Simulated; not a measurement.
# Si2N2O, a known structure type with other elements, at an estimated volume

```yaml
crystal:
  lattice:
    - [4.55383, 2.80625, 0.00000]
    - [4.55383, -2.80625, 0.00000]
    - [0.00000, 0.00000, -4.98998]
  atoms:
    - { symbol: Si, position: [0.31400, 0.02800, 0.63000] }
    - { symbol: Si, position: [0.68600, 0.97200, 0.13000] }
    - { symbol: Si, position: [0.97200, 0.68600, 0.63000] }
    - { symbol: Si, position: [0.02800, 0.31400, 0.13000] }
    - { symbol: N, position: [0.33800, 0.05200, 0.28600] }
    - { symbol: N, position: [0.66200, 0.94800, 0.78600] }
    - { symbol: N, position: [0.94800, 0.66200, 0.28600] }
    - { symbol: N, position: [0.05200, 0.33800, 0.78600] }
    - { symbol: O, position: [0.27600, 0.72400, 0.77000] }
    - { symbol: O, position: [0.72400, 0.27600, 0.27000] }
```

Method: PBE, no spin polarisation; PAW, plane waves to 420 eV, 6×6×5 Γ-centred mesh, fermi-dirac occupations (width 0.0127 eV), atoms fixed.

Which element gives electrons and which takes them?

Bader charges in e: Si +3.01, N -2.25, O -1.52. In the mean Si gives up most and N takes most.

Where is the largest force?

The largest is on O9 (and as large on other atoms): 4.49 eV/Å, components (0.00, -3.24, 3.10). It makes 57° with the line to a nearest neighbour, Si3 at 1.86 Å.

What is the character of the valence top and the conduction bottom?

Within 0.7 eV of the edges, the states project mainly on N p (66 %) and O p (27 %) below the gap and on Si s (42 %), N s (22 %) and O p (12 %) above it.

Is there a gap, and of what kind?

The gap is 3.79 eV, indirect (the least direct gap found is 4.06 eV). A semilocal functional usually gives too small a gap.

Origin: a known structure type with other elements, at an estimated volume, so it need not be a known compound. Caveats: atoms or cell far from equilibrium.

Timing: the run behind this (10 atoms in its input) took 2.4 min of wall time on one thread (processor not recorded). The program was a development build.
